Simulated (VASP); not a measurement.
# Cu3I (Pm-3m) in VASP: notebook

The runs below take Cu3I through single point, with PBE.

All numbers are computed with VASP 6.6.1; they aren't measurements. Logs are shortened: lines on timing, memory, paths and dates and some standing lists are left out, and cuts for length are marked.

### Step 1. The crystal as given

It takes space group Pm-3m (No. 221, cubic). The conventional cell has a = 4.192 Å, b = 4.192 Å, c = 4.192 Å, α = 90.00°, β = 90.00°, γ = 90.00°. I (site symmetry m-3m) is surrounded by 12 Cu at 2.96 Å. Around Cu (site symmetry 4/mmm) lie 4 I at 2.96 Å and 8 Cu at 2.96 Å.

The cell was built by a generator and needn't be a form met in nature.

### Step 2. Single point, PBE

INCAR reads:

```
SYSTEM = Cu3I
ALGO = Normal
EDIFF = 1E-7
ENCUT = 520
GGA = PE
ISIF = 2
ISMEAR = -1
LASPH = .TRUE.
LCHARG = .FALSE.
LREAL = .FALSE.
LWAVE = .FALSE.
NBANDS = 28
NELM = 60
PREC = Accurate
SIGMA = 0.1
```

KPOINTS reads:

```
k-points
0
G
  4 4 4
  0 0 0
```

POSCAR reads:

```
Cu3I
1.0
    4.1924030000      0.0000000000      0.0000000000
    0.0000000000      4.1924030000      0.0000000000
    0.0000000000      0.0000000000      4.1924030000
I Cu
1 3
Direct
    0.0000000000      0.0000000000      0.0000000000
    0.0000000000      0.5000000000      0.5000000000
    0.5000000000      0.0000000000      0.5000000000
    0.5000000000      0.5000000000      0.0000000000
```

Potentials or basis: VASP PAW PBE potentials, release 64 (I, Cu).

Launch:

```bash
$ cat potpaw_PBE.64/I/POTCAR potpaw_PBE.64/Cu/POTCAR > POTCAR
$ mpirun -np 1 vasp_std > vasp.out
```

OUTCAR:

```text
SYSTEM = Cu3I
   EDIFF = 1E-7
   ENCUT = 520
   GGA = PE
   ISIF = 2
   ISMEAR = -1
   LASPH = .TRUE.
   LREAL = .FALSE.
   NELM = 60
   PREC = Accurate

 ion  position               nearest neighbor table
   1  0.000  0.000  0.000-   2 2.96   3 2.96   4 2.96   2 2.96   3 2.96   2 2.96   4 2.96   2 2.96
                             3 2.96   4 2.96   3 2.96   4 2.96
   2  0.000  0.500  0.500-   1 2.96   1 2.96   1 2.96   1 2.96
   3  0.500  0.000  0.500-   1 2.96   1 2.96   1 2.96   1 2.96
   4  0.500  0.500  0.000-   1 2.96   1 2.96   1 2.96   1 2.96

  LATTYP: Found a simple cubic cell.
 ALAT       =     4.1924030000

  Lattice vectors:

 A1 = (   4.1924030000,   0.0000000000,   0.0000000000)
 A2 = (   0.0000000000,   4.1924030000,   0.0000000000)
 A3 = (   0.0000000000,   0.0000000000,   4.1924030000)

Analysis of symmetry for initial positions (statically):
=====================================================================
 Subroutine PRICEL returns:
 Original cell was already a primitive cell.

 Routine SETGRP: Setting up the symmetry group for a
 simple cubic supercell.

 Subroutine GETGRP returns: Found 48 space group operations
 (whereof 48 operations were pure point group operations)
 out of a pool of 48 trial point group operations.

The static configuration has the point symmetry O_h .

Analysis of symmetry for dynamics (positions and initial velocities):
=====================================================================
 Subroutine PRICEL returns:
 Original cell was already a primitive cell.

 Routine SETGRP: Setting up the symmetry group for a
 simple cubic supercell.

 Subroutine GETGRP returns: Found 48 space group operations
 (whereof 48 operations were pure point group operations)
 out of a pool of 48 trial point group operations.

The dynamic configuration has the point symmetry O_h .

 Subroutine INISYM returns: Found 48 space group operations
 (whereof 48 operations are pure point group operations),
 and found     1 'primitive' translations

----------------------------------------------------------------------------------------

                                     Primitive cell

  volume of cell :      73.6867

  direct lattice vectors                    reciprocal lattice vectors
     4.192403000  0.000000000  0.000000000     0.238526687  0.000000000  0.000000000
     0.000000000  4.192403000  0.000000000     0.000000000  0.238526687  0.000000000
     0.000000000  0.000000000  4.192403000     0.000000000  0.000000000  0.238526687

  length of vectors
     4.192403000  4.192403000  4.192403000     0.238526687  0.238526687  0.238526687

  position of ions in fractional coordinates (direct lattice)
     0.000000000  0.000000000  0.000000000
     0.000000000  0.500000000  0.500000000
     0.500000000  0.000000000  0.500000000
     0.500000000  0.500000000  0.000000000

  ion indices of the primitive-cell ions
   primitive index   ion index
                 1           1
                 2           2
                 3           3
                 4           4

----------------------------------------------------------------------------------------

 KPOINTS: k-points

Automatic generation of k-mesh.
 Grid dimensions read from file:
 generate k-points for:    4    4    4

 Generating k-lattice:

  Cartesian coordinates                     Fractional coordinates (reciprocal lattice)
     0.059631672  0.000000000  0.000000000     0.250000000  0.000000000  0.000000000
     0.000000000  0.059631672  0.000000000     0.000000000  0.250000000  0.000000000
     0.000000000  0.000000000  0.059631672     0.000000000  0.000000000  0.250000000

  Length of vectors
     0.059631672  0.059631672  0.059631672

  Shift w.r.t. Gamma in fractional coordinates (k-lattice)
     0.000000000  0.000000000  0.000000000

 Subroutine IBZKPT returns following result:
 ===========================================

 Found     10 irreducible k-points:

 Following reciprocal coordinates:
            Coordinates               Weight
  0.000000  0.000000  0.000000      1.000000
  0.250000  0.000000  0.000000      6.000000
  0.500000  0.000000  0.000000      3.000000
  0.250000  0.250000  0.000000     12.000000
  0.500000  0.250000  0.000000     12.000000
  0.500000  0.500000  0.000000      3.000000
  0.250000  0.250000  0.250000      8.000000
  0.500000  0.250000  0.250000     12.000000
  0.500000  0.500000  0.250000      6.000000
  0.500000  0.500000  0.500000      1.000000
   k-points           NKPTS =     10   k-points in BZ     NKDIM =     10   number of bands    NBANDS=     28
   number of dos      NEDOS =    301   number of ions     NIONS =      4
   total plane-waves  NPLWV =  32768
   dimension x,y,z NGX =    32 NGY =   32 NGZ =   32
   dimension x,y,z NGXF=    64 NGYF=   64 NGZF=   64
   ions per type =               1   3
   NGX,Y,Z   is equivalent  to a cutoff of  12.69, 12.69, 12.69 a.u.
   NGXF,Y,Z  is equivalent  to a cutoff of  25.38, 25.38, 25.38 a.u.
 SYSTEM =  Cu3I
   PREC   = accura    normal or accurate (medium, high low for compatibility)
   ISTART =      0    job   : 0-new  1-cont  2-samecut
   ICHARG =      2    charge: 1-file 2-atom 10-const
   ISPIN  =      1    spin polarized calculation?
   LNONCOLLINEAR =      F non collinear calculations
   LSORBIT =      F    spin-orbit coupling
   LASPH  =      T    aspherical Exc in radial PAW
   ENCUT  =  520.0 eV  38.22 Ry    6.18 a.u.   7.80  7.80  7.80*2*pi/ulx,y,z
   NELM   =     60;   NELMIN=  2; NELMDL= -5     # of ELM steps
   EDIFF  = 0.1E-06   stopping-criterion for ELM
   LREAL  =      F    real-space projection
   EDIFFG = 0.1E-05   stopping-criterion for IOM
   NSW    =      0    number of steps for IOM
   IBRION =     -1    ionic relax: 0-MD 1-quasi-New 2-CG
   NFREE  =      0    steps in history (QN), initial steepest desc. (CG)
   ISIF   =      2    stress and relaxation
   ISYM   =      2    0-nonsym 1-usesym 2-fastsym
   POTIM  = 0.5000    time-step for ionic-motion
   TEBEG  =    0.0;   TEEND  =   0.0 temperature during run
   PSTRESS=    0.0 pullay stress
   NELECT =      40.0000    total number of electrons
   NUPDOWN=      -1.0000    fix difference up-down
   EMIN   =  10.00;   EMAX   =-10.00  energy-range for DOS
   EFERMI =   0.00;   METHOD = LEGACY
   ISMEAR =    -1;   SIGMA  =   0.10  broadening in eV -4-tet -1-fermi 0-gaus
   EFERMI_NEDOS =   21; number of points for ismear=-14 and -15
   IALGO  =     38    algorithm
   IMIX   =      4    mixing-type and parameters
     AMIX     =   0.40;   BMIX     =  1.00
     AMIX_MAG =   1.60;   BMIX_MAG =  1.00
  volume/ion in A,a.u.               =      18.42       124.32
  Fermi-wavevector in a.u.,A,eV,Ry     =   1.335463  2.523659 24.265460  1.783461
  Thomas-Fermi vector in A             =   2.464165
   LORBIT       =      0    0 simple, 1 ext, 2 COOP (PROOUT), +10 PAW based schemes
   GGA     = PE    functional components
   LHFCALC =     F    Hartree Fock is set to
   AEXX    =    0.0000 exact exchange contribution
   IVDW    =     0    specifies the selected vdW correction
   LEPSILON=     F    determine dielectric tensor
   LRPA    =     F    only Hartree local field effects (RPA)
 non-spin polarized calculation
  energy-cutoff  :      520.00
  volume of cell :       73.69
 maximum number of plane-waves:      2008
 NGX is ok and might be reduce to    32
   NGX = 15   NGY = 15   NGZ = 15

 number of electron      40.0000076 magnetization

 Free energy of the ion-electron system (eV)
  ---------------------------------------------------
  ext. energy  EPLUGINS =         0.00000000
  ---------------------------------------------------
  free energy    TOTEN  =       -10.47031843 eV

  energy without entropy =      -10.42085805  energy(sigma->0) =      -10.44558824

 E-fermi :   7.0346     XC(G=0): -10.8762

 val. band max:        6.9786595707   @ k =   0.2500   0.2500   0.2500
 cond. band min:       7.0833281950   @ k =   0.5000   0.5000   0.5000
 fundamental gap:      0.1046686242
 Fermi energy:         7.0345882537

 k-point     1 :       0.0000    0.0000    0.0000
  band No.  band energies     occupation
      1      -8.1503      2.00000
      2       2.2261      2.00000
      3       2.4942      2.00000
      4       2.4942      2.00000
      5       2.4942      2.00000
      6       3.3886      2.00000
[... 20 lines left out ...]
     27      14.7340      0.00000
     28      14.7340      0.00000

 k-point     2 :       0.2500    0.0000    0.0000
  band No.  band energies     occupation
      1      -7.9769      2.00000
      2       0.2837      2.00000
      3       2.2713      2.00000
      4       2.2713      2.00000
      5       2.9884      2.00000
      6       3.6231      2.00000
[... 20 lines left out ...]
     27      14.0569      0.00000
     28      14.0569      0.00000

 k-point     3 :       0.5000    0.0000    0.0000
  band No.  band energies     occupation
      1      -7.7823      2.00000
      2      -0.7632      2.00000
      3       2.1191      2.00000
      4       2.1191      2.00000
      5       3.4556      2.00000
      6       3.8197      2.00000
[... 20 lines left out ...]
     27      14.8597      0.00000
     28      15.8922      0.00000

 k-point     4 :       0.2500    0.2500    0.0000
  band No.  band energies     occupation
      1      -7.8209      2.00000
      2       0.3145      2.00000
      3       0.9290      2.00000
      4       2.1655      2.00000
      5       3.3192      2.00000
      6       3.7011      2.00000
[... 20 lines left out ...]
     27      13.2353      0.00000
     28      15.1524      0.00000

 k-point     5 :       0.5000    0.2500    0.0000
  band No.  band energies     occupation
      1      -7.6481      2.00000
      2      -0.3927      2.00000
      3       0.9672      2.00000
      4       2.0774      2.00000
      5       3.5575      2.00000
      6       3.8690      2.00000
[... 20 lines left out ...]
     27      13.6491      0.00000
     28      14.7610      0.00000

 k-point     6 :       0.5000    0.5000    0.0000
  band No.  band energies     occupation
      1      -7.5017      2.00000
      2       0.1202      2.00000
      3       0.1202      2.00000
      4       2.0388      2.00000
      5       3.3889      2.00000
      6       3.9331      2.00000
[... 20 lines left out ...]
     27      13.1076      0.00000
     28      16.0888      0.00000

 k-point     7 :       0.2500    0.2500    0.2500
  band No.  band energies     occupation
      1      -7.6830      2.00000
      2       0.3750      2.00000
      3       1.2044      2.00000
      4       1.2044      2.00000
      5       3.4671      2.00000
      6       3.7789      2.00000
[... 20 lines left out ...]
     27      15.0591      0.00000
     28      15.0591      0.00000

 k-point     8 :       0.5000    0.2500    0.2500
  band No.  band energies     occupation
      1      -7.5324      2.00000
      2      -0.0192      2.00000
      3       0.9736      2.00000
      4       1.5498      2.00000
      5       3.6033      2.00000
      6       3.6932      2.00000
[... 20 lines left out ...]
     27      15.2794      0.00000
     28      16.5080      0.00000

 k-point     9 :       0.5000    0.5000    0.2500
  band No.  band energies     occupation
      1      -7.4078      2.00000
      2       0.5093      2.00000
      3       0.5093      2.00000
      4       1.5835      2.00000
      5       3.2041      2.00000
      6       3.6673      2.00000
[... 20 lines left out ...]
     27      17.1912      0.00000
     28      17.1912      0.00000

 k-point    10 :       0.5000    0.5000    0.5000
  band No.  band energies     occupation
      1      -7.3084      2.00000
      2       1.0990      2.00000
      3       1.0990      2.00000
      4       1.0990      2.00000
      5       3.1015      2.00000
      6       3.1015      2.00000
[... 20 lines left out ...]
     27      18.6543      0.00000
     28      18.6543      0.00000

------------------------ aborting loop because EDIFF is reached ----------------------------------------

  FORCE on cell =-STRESS in cart. coord.  units (eV):
  Direction    XX          YY          ZZ          XY          YZ          ZX
  --------------------------------------------------------------------------------------
  -------------------------------------------------------------------------------------
  Total       -2.4303375     -2.4303375     -2.4303375     -0.0000000     -0.0000000     -0.0000000
  in kB      -52.8430767    -52.8430767    -52.8430767     -0.0000000     -0.0000000     -0.0000000
  external PRESSURE =     -52.8430767 kB  Pullay stress =       0.0000000 kB

 VOLUME and BASIS-vectors are now :
 -----------------------------------------------------------------------------
  energy-cutoff  :      520.00
  volume of cell :       73.69
      direct lattice vectors                 reciprocal lattice vectors
     4.192403000  0.000000000  0.000000000     0.238526687  0.000000000  0.000000000
     0.000000000  4.192403000  0.000000000     0.000000000  0.238526687  0.000000000
     0.000000000  0.000000000  4.192403000     0.000000000  0.000000000  0.238526687

 POSITION                                       TOTAL-FORCE (eV/Angst)
 -----------------------------------------------------------------------------------
      0.00000      0.00000      0.00000         0.000000      0.000000      0.000000
      0.00000      2.09620      2.09620         0.000000      0.000000      0.000000
      2.09620      0.00000      2.09620         0.000000      0.000000      0.000000
      2.09620      2.09620      0.00000         0.000000      0.000000      0.000000
 -----------------------------------------------------------------------------------
    total drift:                                0.000000     -0.000000     -0.000000

  FREE ENERGIE OF THE ION-ELECTRON SYSTEM (eV)
  ---------------------------------------------------
  free  energy   TOTEN  =       -10.4703184299 eV

  energy  without entropy=      -10.4208580511  energy(sigma->0) =      -10.44558824
```

It took 17 s on 1 thread of AMD EPYC 9R45 (Zen 5), shared host; peak memory 0.15 GiB.

Results:

| Item | Value |
| --- | --- |
| Free energy | -10.4703 eV |
| Pressure | -5.3 GPa |
| Band gap on the k mesh | 0.10 eV, indirect (least direct gap 0.68 eV) |

Levels at points of the mesh, in eV from the valence-band top:
| k point | band 16 | band 17 | band 18 | band 19 | band 20 | band 21 | band 22 | band 23 | band 24 | band 25 |
| --- | --- | --- | --- | --- | --- | --- | --- | --- | --- | --- |
| (0.00, 0.00, 0.00) | -2.24 | -2.09 | -1.97 | -1.97 | -1.97 | 2.02 | 2.02 | 4.56 | 4.56 | 4.56 |
| (0.50, 0.00, 0.00) | -2.21 | -1.97 | -1.50 | -1.50 | -1.46 | 1.31 | 2.42 | 2.42 | 2.96 | 3.73 |
| (0.50, 0.50, 0.00) | -2.42 | -2.34 | -1.88 | -1.88 | -0.85 | 1.40 | 3.02 | 3.02 | 4.13 | 4.13 |
| (0.50, 0.50, 0.50) | -2.45 | -2.06 | -2.06 | -2.06 | -0.97 | 0.10 | 0.10 | 0.10 | 7.40 | 7.40 |

Caveat: spin-orbit coupling is left out, which moves the levels of the heavy elements. A k mesh can miss the band edges.

### Step 3. Single point, PBE

INCAR reads:

```
SYSTEM = Cu3I
ALGO     = Fast           ! electronic algorithm
EDIFF    = 1E-6           ! SCF threshold, eV
ENCUT    = 520            ! plane-wave cutoff, eV
GGA      = PE             ! functional
ISIF     = 2              ! what is computed and relaxed
ISMEAR   = -5             ! smearing method
LASPH    = .True.         ! aspherical terms in the spheres
LCHARG   = .True.         ! write CHGCAR
LELF     = .True.         ! ELF
LREAL    = .False.        ! projectors in reciprocal space
LVHAR    = .True.       
LWAVE    = .False.        ! write WAVECAR
NBANDS   = 28             ! bands
NELM     = 80             ! most SCF steps
PREC     = Accurate       ! precision mode
SIGMA    = 0.1            ! smearing width, eV
```

KPOINTS reads:

```
k-points
0
Gamma
  4 4 4
  0 0 0
```

POSCAR is that of step 2.

Potentials or basis: VASP PAW PBE potentials, release 64 (I, Cu).

Launch:

```bash
$ cat potpaw_PBE.64/I/POTCAR potpaw_PBE.64/Cu/POTCAR > POTCAR
$ mpirun -np 1 vasp_std > vasp.out
```

It took 14 s on 1 thread of AMD EPYC 9R45 (Zen 5), shared host; peak memory 0.15 GiB.

It converged, with:

* Free energy: -10.4466 eV
* Pressure: -5.1 GPa
* Band gap on the k mesh: 0.10 eV, indirect (least direct gap 0.67 eV)

Levels at points of the mesh, in eV from the valence-band top:
| k point | band 16 | band 17 | band 18 | band 19 | band 20 | band 21 | band 22 | band 23 | band 24 | band 25 |
| --- | --- | --- | --- | --- | --- | --- | --- | --- | --- | --- |
| (0.00, 0.00, 0.00) | -2.24 | -2.09 | -1.97 | -1.97 | -1.97 | 2.02 | 2.02 | 4.55 | 4.55 | 4.55 |
| (0.50, 0.00, 0.00) | -2.21 | -1.97 | -1.50 | -1.50 | -1.47 | 1.31 | 2.42 | 2.42 | 2.96 | 3.73 |
| (0.50, 0.50, 0.00) | -2.43 | -2.34 | -1.88 | -1.88 | -0.85 | 1.40 | 3.02 | 3.02 | 4.12 | 4.12 |
| (0.50, 0.50, 0.50) | -2.45 | -2.06 | -2.06 | -2.06 | -0.97 | 0.10 | 0.10 | 0.10 | 7.40 | 7.40 |

Caveat: spin-orbit coupling is left out, which moves the levels of the heavy elements.

### Step 4. Single point, PBE

INCAR reads:

```
PREC = Accurate
ENCUT = 520
EDIFF = 1E-6
ISMEAR = -1
SIGMA = 0.1
LREAL = False
LASPH = True
NELM = 80
ALGO = Normal
ISIF = 2
LWAVE = False
LCHARG = True
GGA = PE
LELF = True
LVHAR = True
NBANDS = 28
```

KPOINTS reads:

```
regular mesh
0
Gamma
  5 5 5
```

POSCAR is that of step 3.

Launch:

```bash
$ cat potpaw_PBE.64/I/POTCAR potpaw_PBE.64/Cu/POTCAR > POTCAR
$ mpirun -np 1 vasp_std > vasp.out
```

Wall time 15 s (1 thread of AMD EPYC 9R45 (Zen 5), shared host); peak memory 0.15 GiB.

It converged, with:

```yaml
Free_energy: -10.4799 eV
Pressure: -6.0 GPa
Band_gap_on_the_k_mesh: none (metal or under the smearing width)
```

Levels at points of the mesh, in eV from the Fermi level:
```
           k point  band 18  band 19  band 20  band 21  band 22  band 23
(0.00, 0.00, 0.00)    -1.85    -1.85    -1.85     2.15     2.15     4.69
```

Caveat: the run has no spin polarisation; semilocal functionals often make such compounds metallic where correlation or magnetic order opens a gap, which also shifts bond lengths.

### Step 5. Overview

```csv
k mesh,smearing,gap on the mesh (eV),pressure (GPa)
4 × 4 × 4,fermi-dirac 0.1 eV,0.10,-5.3
4 × 4 × 4,tetrahedron,0.10,-5.1
5 × 5 × 5,fermi-dirac 0.1 eV,none,-6.0
```

Alike in all rows: task single point; level PBE; potentials or basis VASP PAW PBE potentials, release 64 (I, Cu); no spin polarisation; cell as given; cutoff (eV) 520.

On the cell as given the gap runs from zero (PBE) to 0.10 eV (PBE); the meshes differ, which moves gaps too.

Caveats: spin-orbit coupling is left out, which moves the levels of the heavy elements (some runs); the run has no spin polarisation (some runs); semilocal functionals often make such compounds metallic where correlation or magnetic order opens a gap, which also shifts bond lengths (some runs).

Absolute energies hang on the potentials; compare differences alone.
